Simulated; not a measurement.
All numbers below come from DFT PBE, scalar-relativistic, plane waves, PAW. All cells share a 420 eV cutoff and Γ-centred k meshes spaced at most about 0.3 Å⁻¹ (about 0.25 or finer for metals, 2π included). No spin polarisation.

All energies are static (0 K, no zero-point motion).

Compare these two cells of Mg2Ge3N, each relaxed at this level.

A.

Space group P-3m1 (No. 164). a = 3.123 Å, b = 3.123 Å, c = 12.133 Å, α = 90.00°, β = 90.00°, γ = 120.00°
```csv
atom,site,symmetry,x,y,z
Mg,2d,3m.,0.6667,0.3333,0.3072
Ge,2d,3m.,0.6667,0.3333,0.8886
Ge,1b,-3m.,0.0000,0.0000,0.5000
N,1a,-3m.,0.0000,0.0000,0.0000
```

B.

Space group R-3m:H (No. 166). a = 5.744 Å, b = 5.744 Å, c = 10.820 Å, α = 90.00°, β = 90.00°, γ = 120.00°
```tsv
atom	site	symmetry	x	y	z
Mg	6c	3m	0.3333	0.6667	0.2941
Ge	9d	.2/m	0.8333	0.1667	0.1667
N	3a	-3m	0.0000	0.0000	0.0000
```

Problem. Which is lower in energy, and by how much?

Solution. A is lower, by 168 meV/atom. A has space group P-3m1 (No. 164), 17.1 Å³/atom and no gap on its mesh; B has space group R-3m (No. 166), 17.2 Å³/atom and no gap. Counting Ge or N atoms around Mg (for each partner element, those within 1.25 times its shortest distance or 1.15 times the sum of covalent radii, where it is the nearest in units of that sum or under 1.3; a plus sign parts groups by distance over the sum of covalent radii), A has Mg 6 and B has Mg 3+6. Even the lower one lies +0.26 eV/atom against the reference forms of the elements (uncorrected), so neither is stable at this level. In A, Mg has 6 Ge at 2.95–2.98 Å and 6 Mg at 3.12 Å; Ge on a site of symmetry 3m is surrounded by 3 N at 2.25 Å and 3 Mg at 2.98 Å; around N lie 6 Ge at 2.25 Å; 1 more site not described. In B, Mg has 1 Mg at 2.76 Å, 3 Ge at 2.78 Å, 6 Ge at 3.19 Å, 3 N at 3.34 Å and 3 Mg at 3.42 Å; Ge is surrounded by 2 N at 2.45 Å, 2 Mg at 2.78 Å, 4 Ge at 2.87 Å and 4 Mg at 3.19 Å; N has 6 Ge at 2.45 Å and 6 Mg at 3.34 Å. Both come from invented guesses.

Cells relaxed within their symmetry can be saddle points.
